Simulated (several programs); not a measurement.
**What each method gives for AlGa3N4 (ordering on zincblende)**

An ordered 8-atom cell of AlGa3N4 on the zincblende lattice (P-43m), relaxed with r2SCAN in the unnamed code, was computed with several methods. Space group P-43m (No. 215), cubic; a = 4.465 Å in the conventional setting, 11.13 Å³ an atom. Al is surrounded by 4 N at 1.89 Å; N is surrounded by 1 Al at 1.89 Å and 3 Ga at 1.95 Å; Ga is surrounded by 4 N at 1.95 Å. Values at 0 K without nuclear motion; spin polarisation is off, and the phase may be a hypothetical one.

```
Al N Ga
1.0
     4.46546    0.00000    0.00000
     0.00000    4.46546    0.00000
     0.00000    0.00000    4.46546
Al N Ga
1 4 3
Direct
  0.00000 0.00000 0.00000
  0.24466 0.24466 0.24466
  0.75534 0.75534 0.24466
  0.75534 0.24466 0.75534
  0.24466 0.75534 0.75534
  0.50000 0.50000 0.00000
  0.50000 0.00000 0.50000
  0.00000 0.50000 0.50000
```

Gaps and times are for a single point on this cell; volume and bulk modulus come from each method's own relaxation or energy curve at fixed shape, which is too stiff where a cell has free coordinates or axes. Times are rough, from shared hosts (Arm Neoverse V2), and each method has its own mesh and cell size. A double dagger marks a value from a curve with shape and coordinates held. PM6 (MOPAC), PM7 (MOPAC), GFN1-xTB (tblite), GFN2-xTB (tblite) treat a cluster of cells at its zone centre, which samples few k points: where these miss a band edge, the gap comes out too large for that reason alone. Gaps from k meshes are read at a limited set of points (mesh, symmetry points, PBE's band edges), so each method's own least gap may be somewhat smaller. xTB and the PM methods were fitted mostly to molecules, and can miss a solid's gap by electronvolts. Minimal bases can be far off for gaps. Times of the plane-wave rungs are withheld (a dash), since they come from other jobs, hosts and meshes; the meshes of hybrids and Hartree-Fock don't converge their gaps to the digits shown. GLLB-SC's gap includes the derivative discontinuity. d marks a direct gap, i an indirect one (no mark: not told apart), a dash a value that wasn't computed or didn't pass its checks.

```
                          method              kind  gap (eV)  own volume (Å³/atom)  bulk modulus (GPa)  atoms computed  processor time
light PBE (260 eV, its own mesh)  light plane-wave    1.99 d                     –                   –               8             1 s
                     PM7 (MOPAC)    semi-empirical      7.40                     –                   –         cluster               –
                     PM6 (MOPAC)    semi-empirical      5.97                     –                   –         cluster               –
               GFN1-xTB (tblite)     tight binding      1.27                     –                   –         cluster               –
               GFN2-xTB (tblite)     tight binding      2.21                10.68‡                144‡         cluster               –
                             PBE         semilocal    2.36 d                 11.48                177‡               8               –
                  PBE/SZV (CP2K)       small basis    2.50 d                11.99‡                161‡               8               –
                          r2SCAN         semilocal    2.82 d                 11.13                200‡               8               –
                  GLLB-SC (GPAW)   model potential      3.48                     –                   –               8               –
                 PBE/DZVP (CP2K)       small basis    2.38 d                11.58‡                171‡               8               –
                         PBE+SOC         semilocal    2.35 d                     –                   –               8               –
                            PBE0            hybrid    4.33 d                     –                   –               8               –
                           HSE06            hybrid    3.63 d                     –                   –               8               –
```

Against HSE06 (3.63 eV) the nearest gap at the points sampled is that of GLLB-SC (GPAW) (-0.15 eV) and the farthest that of PM7 (MOPAC) (+3.77 eV). HSE06 is only a yardstick of convenience, and nearness to it can be luck.

Volumes against r2SCAN's: PBE +3.1 %.

Only the rows marked +SOC include spin-orbit coupling.
